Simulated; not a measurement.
**Levels of theory for La4Sc2O9 (B-type sites, C2/m)**

All numbers come from an electronic-structure code. No magnetic order. The prototype was imposed, so other structures may be more stable.

The cell is La4Sc2O9 on the sites of the B-type structure (relaxed group C2/m); cell and atoms were relaxed with r2SCAN. Space group C2/m (No. 12), monoclinic; conventional cell a = 14.741 Å, b = 3.552 Å, c = 8.851 Å, β = 100.7°, 15.18 Å³ an atom. Sc has 6 O at 2.04–2.51 Å; La has 7 O at 2.33–2.63 Å; La has 6 O at 2.37–2.52 Å; O has 2 Sc at 2.51 Å and 3 La at 2.52–2.63 Å; O has 4 La at 2.33–2.44 Å; O has 2 Sc at 2.14 Å and 2 La at 2.46–2.60 Å; O has 2 Sc at 2.04–2.08 Å and 2 La at 2.33 Å; O has 4 La at 2.53 Å.

```cif
data_structure
_symmetry_space_group_name_H-M 'C2/m'
_symmetry_Int_Tables_number 12
_cell_length_a 14.7409
_cell_length_b 3.5520
_cell_length_c 8.8510
_cell_angle_alpha 90.000
_cell_angle_beta 100.725
_cell_angle_gamma 90.000
_cell_volume 455.34
loop_
_atom_site_label
_atom_site_type_symbol
_atom_site_symmetry_multiplicity
_atom_site_Wyckoff_symbol
_atom_site_fract_x
_atom_site_fract_y
_atom_site_fract_z
_atom_site_occupancy
Sc1 Sc 4 i 0.61311 0.00000 0.50833 1
La1 La 4 i 0.53282 0.50000 0.81405 1
La2 La 4 i 0.70272 0.00000 0.16563 1
O1 O 4 i 0.64154 0.50000 0.32178 1
O2 O 4 i 0.82597 0.00000 0.01512 1
O3 O 4 i 0.84447 0.00000 0.36281 1
O4 O 4 i 0.98982 0.50000 0.35942 1
O5 O 2 b 0.00000 0.50000 0.00000 1
```

Gaps on the r2SCAN cell, each the least over its mesh and the special points:

| level | k mesh | gap (eV) | kind | edges | least direct gap (eV) |
| --- | --- | --- | --- | --- | --- |
| PBE | 8×8×4 | 3.39 | indirect | L₂ → Y₂ | 3.55 |
| PBE+SOC | 8×8×4 | 3.38 | indirect | L₂ → Y₂ | 3.55 |
| r2SCAN | 8×8×4 | 3.82 | indirect | L₂ → Y₂ | 3.98 |
| HSE06 | 4×4×2 | 4.86 | indirect | L₂ → Y₂ | 5.01 |
| PBE0 | 4×4×2 | 5.62 | indirect | L₂ → Y₂ | 5.76 |

PBE: smearing of 0.02 eV; the others have fixed occupations.
Wave cutoffs: 420 eV, 500 eV (r2SCAN).

The HSE06 gap is indirect, 4.86 eV (L₂ to Y₂), below the direct gap of 5.01 eV at Y₂. Spin-orbit coupling changes the PBE gap by -0.014 eV, to 3.38 eV.

r2SCAN covers 29 % of the step from PBE to HSE06. Spin-orbit coupling moves the least or the direct gap by up to 0.01 eV, so it can be left out where a tenth of an eV counts. All these functionals give a gap of the same kind, indirect.

r2SCAN (ground state on 6×6×4): The clamped-ion dielectric constant comes out as a tensor with principal values 4.21, 4.52, 4.57. Born charges, averaged over directions: Sc +3.63, La +4.05 to +4.11, O -2.74 to -2.54 e. The program notes that the ground state's band table doesn't vouch for all the bands that the response reads.

Only the levels marked +SOC include spin-orbit coupling.

The meshes of the hybrids are coarse, so their gaps aren't converged to the digits shown.

Run times: 8 timed runs behind this (inputs of 15 atoms) took 13 s to 4.3 min of wall time each (median 63 s), on one NVIDIA H100 GPU, with 2 threads of AMD EPYC 7R13 (Zen 3). For example: PBE band structure, 13 s; r2SCAN single point, 14 s; r2SCAN relaxation, 48 s; PBE relaxation, 77 s; HSE06 single point, 1.9 min; PBE0 single point, 2.4 min. This isn't a like-for-like benchmark. The hosts were shared with other jobs. The program was a development build.
